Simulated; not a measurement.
Computed with DFT PBE, scalar-relativistic, plane waves, PAW. All cells share a 420 eV cutoff and Γ-centred k meshes spaced about 0.3 Å⁻¹ or finer (0.25 for metals, 2π included). No spin polarisation.

Relaxed structures of In2Ge2O3, with energies over the first row. Coordination counts O atoms around Ge and In (those within 1.25 times the shortest such distance or 1.15 times the sum of covalent radii, 1.27 where that leaves under three; a plus sign parts nearer from farther groups; the shortest distance is added where it exceeds 1.18 times the sum of covalent radii).

```tsv
#	form	sites	V (Å³/atom)	coordination	ΔE (meV/atom)
1	I2_13	In 8a; Ge 8a; O 12b	23.3	In 3 from 2.5 Å, Ge 3	0
2	P321	In 2c; Ge 2d; O 3f	26.6	In 3 from 2.6 Å, Ge 3	29
3	R-3m	In 3b, 3a; Ge 6c; O 9e	20.1	In 6 from 2.9 Å, Ge 3	128
```

A further structure, relaxed alike:

```cif
data_structure
_symmetry_space_group_name_H-M 'P-3m1'
_symmetry_Int_Tables_number 164
_cell_length_a 3.3004
_cell_length_b 3.3004
_cell_length_c 13.7760
_cell_angle_alpha 90.000
_cell_angle_beta 90.000
_cell_angle_gamma 120.000
_cell_volume 129.96
loop_
_atom_site_label
_atom_site_type_symbol
_atom_site_symmetry_multiplicity
_atom_site_Wyckoff_symbol
_atom_site_fract_x
_atom_site_fract_y
_atom_site_fract_z
_atom_site_occupancy
In1 In 2 d 0.33333 0.66667 0.10915 1
Ge1 Ge 2 d 0.33333 0.66667 0.42317 1
O1 O 2 d 0.66667 0.33333 0.17095 1
O2 O 1 a 0.00000 0.00000 0.00000 1
```

Q: Place it among the others.

A: It is the highest, 141 meV/atom above row 1, with space group P-3m1 (No. 164) and 18.6 Å³/atom. Counting O atoms around Ge and In, this cell has In 3+3, Ge 3 from 4.0 Å and row 1 has In 3 from 2.5 Å, Ge 3. In is surrounded by 3 O at 2.09 Å and 3 O at 2.43 Å; Ge is surrounded by 3 Ge at 2.85 Å and 6 Ge at 3.30 Å; around O on a site of symmetry 3m lie 3 In at 2.09 Å; O on a site of symmetry -3m is surrounded by 6 In at 2.43 Å.

The k mesh leaves some 4 meV/atom of noise in the energy of each metallic cell. No dispersion correction is applied, so the spacing and binding between layers, chains or molecules are poorly described (P321, P-3m1), and this can change margins and order among such cells. With atoms moved at random, row 1 and row 2 came back. Row 3 and the further cell had no clear such test and can be saddle points.

Wall times, where recorded: PBE cell relaxation (4 runs, 7 to 14 atoms), 16 to 66 s each on one thread; PBE phonon run, 19 min on 3 threads. They ran on AMD EPYC 9R45 (Zen 5). Launch command of the longest: `dft run input.yaml --threads 3 --pin off --max-ram 7680MiB --backend cpu --events-out ev --progress --plain --runs-dir out`. The times give a sense of scale, and aren't a controlled comparison. The hosts were shared, so the times are rough. The program was a development build.
